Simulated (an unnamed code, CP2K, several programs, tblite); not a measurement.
Energy against volume for Al2SbP, ordered on the zincblende lattice (P-4m2) with 4 atoms a cell, at fixed shape and fractional coordinates, computed by several methods (PBE and r2SCAN, where shown, with plane waves in the unnamed code); the cell shown is that of r2SCAN. With free coordinates or axes held, a curve is too stiff, and on another method's shape its minimum isn't the method's own volume. The symmetry is P-4m2 (No. 115, tetragonal); a = 4.114 Å, c = 5.833 Å in the conventional setting, 24.68 Å³ an atom. P is surrounded by 4 Al at 2.43 Å; Al is surrounded by 2 P at 2.43 Å and 2 Sb at 2.62 Å; Sb is surrounded by 4 Al at 2.62 Å. All values are calculated for a non-magnetic cell, which may be hypothetical. Energies count from each curve's lowest point; fits are third-order Birch-Murnaghan.

```
P Al Sb
1.0
     4.11379    0.00000    0.00000
     0.00000    4.11379    0.00000
     0.00000    0.00000    5.83262
P Al Sb
1 2 1
Direct
  0.00000 0.00000 0.00000
  0.00000 0.50000 0.77759
  0.50000 0.00000 0.22241
  0.50000 0.50000 0.50000
```

Question: GFN1-xTB (tblite), on the shape of the cell shown, as a cluster of 32 atoms at the zone centre, gives
```
V (Å³/atom)  E (meV/atom)
     21.716        100.26
     23.196         22.46
     24.677          0.00
     26.157         15.74
     27.638         57.70
```
This method gives a far smaller gap than DFT in a full basis, or none.
What equilibrium volume and bulk modulus follow?

Answer: V₀ = 24.72 Å³ an atom and B₀ = 67 GPa.

light PBE (260 eV and a coarse mesh), on the shape of the cell shown:
```
V (Å³/atom)  E (meV/atom)
     22.703         80.33
     23.690         30.31
     24.677          0.00
     25.664         10.46
     26.651          4.10
     27.638          5.27
```
The points scatter about the fit by more than 0.3 meV an atom, since at so low a cutoff the number of plane waves jumps with the volume, so no fit is quoted.

Question: r2SCAN, on the shape of its own relaxed cell, gives

| V (Å³/atom) | E (meV/atom) |
| --- | --- |
| 23.196 | 21.67 |
| 23.936 | 5.11 |
| 24.677 | 0.00 |
| 25.417 | 4.67 |
| 26.157 | 17.69 |

What equilibrium volume and bulk modulus follow?

Answer: V₀ = 24.67 Å³ an atom and B₀ = 70 GPa.

PBE/DZVP (CP2K), on the shape of the cell shown:
```
V (Å³/atom)  E (meV/atom)
     21.716        124.26
     23.196         35.60
     24.677          0.00
     26.157          3.37
     27.638         35.31
```
V₀ = 25.25 Å³ an atom and B₀ = 63 GPa.

Question: PBE/SZV (CP2K), on the shape of the cell shown, gives
```csv
V (Å³/atom),E (meV/atom)
21.716,194.37
23.196,74.24
24.677,14.62
26.157,0.00
27.638,18.87
```
What equilibrium volume and bulk modulus follow?

Answer: V₀ = 25.99 Å³ an atom and B₀ = 65 GPa.

No spin-orbit coupling is included; it can move band edges with weight on the heavy atoms by tenths of an eV.

Wall time of the runs, where recorded: PBE single point in the unnamed code (6 runs, 4 atoms), 0.43 to 0.58 s each on 2 threads; r2SCAN single point in the unnamed code (5 runs, 4 atoms), 5.7 to 6.4 s each on 2 threads. They ran on Arm Neoverse V2. The hosts were shared, and the unnamed code was a development build.
